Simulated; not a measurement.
# Ti2AlC: a trial structure relaxed

Where does Ti2AlC go from the start given, ScCuS2 type (P3m1, No. 156)?

Computed with an electronic-structure code (DFT r2SCAN, scalar-relativistic, plane waves, PAW, unless a step's input says otherwise).

**1. The starting structure**

It takes space group P3m1 (No. 156, trigonal). Conventional cell: a = 3.393 Å, b = 3.393 Å, c = 5.542 Å, α = 90.00°, β = 90.00°, γ = 120.00°. Ti (site symmetry 3m) is surrounded by 1 Al at 2.01 Å and 3 C at 2.32 Å. Ti (site symmetry 3m) has 3 Al at 2.15 Å and 3 C at 2.41 Å as nearest neighbours. Al (site symmetry 3m) has 4 Ti at 2.01 to 2.15 Å as nearest neighbours. C (site symmetry 3m) is surrounded by 6 Ti at 2.32 to 2.41 Å.

Structure file:

```cif
data_structure
_symmetry_space_group_name_H-M 'P 1'
_symmetry_Int_Tables_number 1
_cell_length_a 3.3927
_cell_length_b 3.3927
_cell_length_c 5.5416
_cell_angle_alpha 90.000
_cell_angle_beta 90.000
_cell_angle_gamma 120.000
_cell_volume 55.24
loop_
_atom_site_label
_atom_site_type_symbol
_atom_site_fract_x
_atom_site_fract_y
_atom_site_fract_z
_atom_site_occupancy
Ti1 Ti 0.33333 0.66667 0.77600 1
Ti2 Ti 0.66667 0.33333 0.25420 1
Al1 Al 0.33333 0.66667 0.41260 1
C1 C 0.00000 0.00000 0.00000 1
```

**2. Quick check of gap, pressure and forces**

Input file input.yaml:

```yaml
crystal:
  lattice:
    - [3.3926851404, 0.0, 0.0]
    - [-1.6963425701, 2.9381515186, 0.0]
    - [0.0, 0.0, 5.5416388505]
  atoms:
    - { symbol: Ti, position: [0.3333333333, 0.6666666667, 0.776] }
    - { symbol: Ti, position: [0.6666666667, 0.3333333333, 0.2542] }
    - { symbol: Al, position: [0.3333333333, 0.6666666667, 0.4126] }
    - { symbol: C, position: [0.0, 0.0, 0.0] }
basis:
  ecutwfc: 500
kpoints:
  mp_grid: { grid: [6, 6, 4] }
hamiltonian:
  xc: r2scan
scf:
  occupations: { method: gaussian, width: 0.1 }
  lower_state_search: "off"
output:
  forces: true
  stress: true
  eigenvalues: true
```

Run with:

```console
$ dft run input.yaml --threads 1 --pin off --max-ram 2560MiB --backend cpu --events-out ev --progress --plain --runs-dir out
```

The program printed (excerpt; [...] marks lines left out):

```text
Warning: RAYON_NUM_THREADS=1 ignored (pool sized by the plan → 1); use --threads N
[...]
Pseudopotentials: kind: paw
Pseudopotential: Ti, paw, valence charge 12, recommended cutoff 500 eV (meta_gga), Ti.paw
Pseudopotential: Al, paw, valence charge 3, recommended cutoff 500 eV (meta_gga), Al.paw
Pseudopotential: C, paw, valence charge 4, recommended cutoff 500 eV (meta_gga), C.paw
Functional definition: r2SCAN
[...]
Crystal: 4 atoms, lattice volume = 55.240 Å³
Basis set: ecut = 500 eV, 1389 PW (Γ), exchange–correlation on 100×100×180 points (64 copies of the dense FFT grid, shifted against one another)
Bands: 20, of which v1, the nominal top of the filled ones, is band 16 counted from 1 (15 counted from 0)
[...]
Entropy (-TS):   -0.012941 eV (-3.235 meV/atom)
Fermi energy:    11.621359 eV
[...]
--- Forces (eV/Å), atoms counted from 1 ---
  atom   1  Ti     0.00000000     0.00000000    10.21578526
  atom   2  Ti    -0.00000000    -0.00000000    -8.37901401
  atom   3  Al    -0.00000000     0.00000000    -1.51507887
  atom   4  C      0.00000000    -0.00000000    -0.32174724
[...]
--- Stress (GPa, compression-positive) ---
       12.777454       0.000000       0.000000
        0.000000      12.777454       0.000000
        0.000000       0.000000      32.365028
  P = ⅓ Tr σ = 19.3066 GPa (193.066 kbar)
--- Band table (eV; the first three rows and the last of 24) ---
  k-point 0: bands = ["-47.7695", "-47.1798", "-23.1876", "-22.8659", "-22.8659", "-22.5403", "-22.5403", "-22.3838", "-0.0153", "4.9568", "6.9503", "9.5235", "9.5235", "11.3031", "11.4166", "11.4166", "12.3978", "12.3978", "13.0991", "13.0991"]
[...]
```

It took 7.1 s on 1 thread of Intel Xeon Platinum 8488C (Sapphire Rapids), shared host; peak memory 0.53 GiB.

The probe gives pressure 19.3 GPa, largest force 10.22 eV/Å, gap on this mesh none (metal). Stress or forces are large, so a loose relaxation on a coarse mesh comes first.

(Continued in part 2 of 3.)
